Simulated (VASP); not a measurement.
# Y: kinetic-energy density

Y, P6_3/mmc (no. 194), 2 atoms in the cell. PBE; PAW potentials Y_sv (PBE set).

## Input

INCAR:
```
SYSTEM = Y
PREC = Accurate ; ENCUT = 520
EDIFF = 1E-7 ; ISMEAR = 1
SIGMA = 0.1 ; LREAL = .False.
LASPH = .True. ; ALGO = Normal
NELM = 100 ; ISIF = 2
LWAVE = .False. ; LCHARG = .True.
LTAU = .True.
```

KPOINTS:
```
k-points
0
Gamma
  7 7 4
```

POSCAR:
```
Y
1.0
    3.6474000000      0.0000000000      0.0000000000
   -1.8237000000      3.1587410578      0.0000000000
    0.0000000000      0.0000000000      5.7306000000
Y
2
Direct
    0.6666666667      0.3333333333      0.7500000000
    0.3333333333      0.6666666667      0.2500000000
```

Commands:
```
cat potpaw_PBE.64/Y_sv/POTCAR > POTCAR
mpirun -np 1 vasp_std > vasp.out
```

## Result

- Kinetic energy of the pseudo orbitals (eV): 425.74

VASP 6.6.1 took 25 s on 1 core (Intel Xeon Platinum 8488C (Sapphire Rapids)), a shared host.
